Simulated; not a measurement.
Al3BAs4: which arrangement of Al and B?

Method: DFT PBE, scalar-relativistic, plane waves, PAW. All cells share a 420 eV cutoff and Γ-centred k meshes spaced at most about 0.3 Å⁻¹ (2π included). No spin polarisation.

These are static total energies at zero pressure. Each row is a relaxed arrangement of Al and B on shared sites of the zinc blende type. The column n gives the unlike atoms among the 12 nearest shared sites, averaged over those sites; energies count from the lowest row.

```json
{"row": "1", "space group": "P-4m2 (No. 115)", "source": "invented", "atoms": "8", "n (of 12)": "4.00", "V (Å³/atom)": "20.98", "gap on mesh (eV)": "0.89", "ΔE (meV/atom)": "16.3"}
{"row": "2", "space group": "Amm2 (No. 38)", "source": "invented", "atoms": "8", "n (of 12)": "5.00", "V (Å³/atom)": "21.04", "gap on mesh (eV)": "0.40", "ΔE (meV/atom)": "?"}
{"row": "3", "space group": "P-43m (No. 215)", "source": "invented", "atoms": "8", "n (of 12)": "6.00", "V (Å³/atom)": "20.90", "gap on mesh (eV)": "0.54", "ΔE (meV/atom)": "0.0"}
```

The cell of row 2:

```yaml
crystal:
  lattice:
    - [3.88145, 0.00000, 0.00000]
    - [0.00000, 3.90317, 5.55413]
    - [0.00000, -3.90317, 5.55413]
  atoms:
    - { symbol: Al, position: [0.50000, 0.49829, 0.00069] }
    - { symbol: Al, position: [0.00000, 0.50205, 0.50205] }
    - { symbol: Al, position: [0.50000, 0.00069, 0.49829] }
    - { symbol: B, position: [0.00000, 0.00246, 0.00246] }
    - { symbol: As, position: [0.00000, 0.88729, 0.34083] }
    - { symbol: As, position: [0.50000, 0.37596, 0.37596] }
    - { symbol: As, position: [0.00000, 0.34083, 0.88729] }
    - { symbol: As, position: [0.50000, 0.89243, 0.89243] }
```

**Question.** Take rows 1 and 3 to fix a model with nearest pairs alone, and estimate the missing value.

**Answer.** The slope is (0.0 − 16.3)/(6.00 − 4.00) = -8.15 meV/atom for each unlike neighbour. At n = 5.00 that gives 16.3 + (-8.15) × (5.00 − 4.00) = 8.2 meV/atom. The computed value is 23.1 meV/atom, so the model is off by -14.9. Nearest pairs aren't enough here: farther pairs and the strain of relaxing around atoms of unlike size count too.

Kohn–Sham gaps at this level usually fall short of measured ones. The one arrangement computed on the wurtzite type lies 40 meV/atom higher than the lowest row. Only small cells were tried; in real samples the shared sites are often disordered. Some structure types and database cells were kept out of the candidates from the start, so a known form may be missing.

Timing: 4 of the runs behind this (PBE cell relaxation; inputs of 8 atoms) needed 59 s to 4.6 min of wall time each, on one thread of Arm Neoverse V2. Launch command: `dft run input.yaml --threads 1 --pin off --max-ram 2560MiB --backend cpu --events-out ev --progress --plain --runs-dir out`. The hosts were shared with other jobs. The program was a development build.
